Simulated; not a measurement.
**TiCl2**

```yaml
crystal:
  lattice:
    - [3.29200, 0.00000, 0.00000]
    - [-1.64600, 2.85095, 0.00000]
    - [0.00000, 0.00000, 7.31233]
  atoms:
    - { symbol: Ti, position: [0.00000, 0.00000, 0.00000] }
    - { symbol: Cl, position: [0.33333, 0.66667, 0.21818] }
    - { symbol: Cl, position: [0.66667, 0.33333, 0.78182] }
```

Atoms are numbered in the order listed.

Conventional cell: a = 3.292 Å, b = 3.292 Å, c = 7.312 Å, α = 90.00°, β = 90.00°, γ = 120.00°. Around Ti (atom 1) lie 6 Cl at 2.48 Å. Cl (atom 2) has 3 Ti at 2.48 Å as nearest neighbours.

The cell was built from the CdI2 type and relaxed in the same program, and has space group P-3m1; it needn't be a known or the stable phase.

All numbers are computed: DFT, PBE, all-electron LAPW, scalar-relativistic; DFT, PBE, PAW with the program's default frozen-core files, scalar-relativistic.

For LAPW: a Γ-centred 13×13×7 k mesh, Fermi–Dirac smearing of 0.05 eV, basis error target 0.5 meV/atom, no spin polarisation. PAW takes a cutoff of 420 eV at this cell. The runs share mesh, smearing and spin set-up. Values come from LAPW unless marked.

```
Löwdin charges (with 0.17 e of the cell spilling out of the atomic basis, so their sizes and signs hang on that basis) : Ti1 0.62, Cl2 -0.23 e
Pressure at this cell                                                                                                  : 0.1 kbar
Volume per atom                                                                                                        : 22.88 Å³
```

Problem. Predict this quantity. Band gap.

Solution. none: bands cross the Fermi level, a metal.

Problem. Give the computed value. Density of states at the Fermi level (0.2 eV bin).

Solution. 2.17 states/eV per cell.

Problem. Give the computed value. Bader charges (from the PAW run).

Solution. Ti1 +1.46, Cl2 -0.73 e.

Time and hardware: of two timed runs behind this (inputs of 3 atoms), the shorter needed 26 s of wall time and the longer 64 s, on one thread (processor not recorded). The program was a development build.
